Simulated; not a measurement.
Theory: DFT PBE, scalar-relativistic, plane waves, PAW. All cells share a 420 eV cutoff and Γ-centred k meshes spaced at most about 0.3 Å⁻¹ (about 0.25 or finer for metals, 2π included). No spin polarisation.

Temperature and zero-point effects are left out.

**Question.** Which of these relaxed structures of As2CO3 is the lowest in energy?
1.

```
CELL_PARAMETERS angstrom
5.33377 0.00000 0.00000
-2.66688 4.61918 0.00000
0.00000 0.00000 4.13546
ATOMIC_POSITIONS crystal
As 0.66667 0.33333 0.21808
As 0.33333 0.66667 0.78192
C 0.00000 0.00000 0.50000
O 0.50000 0.00000 0.00000
O 0.00000 0.50000 0.00000
O 0.50000 0.50000 0.00000
```

2.

```
CELL_PARAMETERS angstrom
4.09240 0.00000 0.00000
-2.04620 3.54412 0.00000
0.00000 0.00000 4.40265
ATOMIC_POSITIONS crystal
As 0.66667 0.33333 0.73026
As 0.33333 0.66667 0.26974
C 0.00000 0.00000 0.00000
O 0.00000 0.00000 0.50000
O 0.66667 0.33333 0.32626
O 0.33333 0.66667 0.67374
```

3.

```
CELL_PARAMETERS angstrom
3.81644 0.00000 0.00000
0.00000 3.81644 0.00000
0.00000 0.00000 6.43819
ATOMIC_POSITIONS crystal
As 0.50000 0.50000 0.30156
As 0.50000 0.50000 0.69844
C 0.50000 0.50000 0.00000
O 0.00000 0.50000 0.00000
O 0.50000 0.00000 0.00000
O 0.00000 0.00000 0.00000
```

4.

```
CELL_PARAMETERS angstrom
5.59905 0.00000 0.00000
-2.79953 4.84892 0.00000
0.00000 0.00000 2.87267
ATOMIC_POSITIONS crystal
As 0.33333 0.66667 0.00000
As 0.66667 0.33333 0.00000
C 0.00000 0.00000 0.00000
O 0.50000 0.00000 0.50000
O 0.00000 0.50000 0.50000
O 0.50000 0.50000 0.50000
```

**Answer.** 1. The next of these, cell 2, lies 191 meV/atom higher. Forms: cell 1 P-3m1; cell 2 P-3m1; cell 4 P6/mmm; cell 3 P4/mmm. Cell 3 holds As–As pairs (shortest 2.56 Å) (bonds between like non-metal atoms; other contacts aren't counted). All come from invented guesses. The lowest form computed isn't among them: it has space group P-4m2 (No. 115), 10.4 Å³/atom and lies 31 meV/atom below the best shown. Even the lowest of the cells shown lies +0.54 eV/atom against the elements.

No dispersion correction is applied, so the spacing and binding between layers, chains or molecules are poorly described (P-3m1 at 17.0 Å³/atom, P-3m1 at 10.6 Å³/atom), and this can change margins and order among such cells. C stands nearly free of neighbours here, and without spin polarisation the energy of such atoms comes out too high. Cells relaxed within their symmetry can be saddle points. Some candidate types were left out of the draw beforehand, so a known form may be missing.
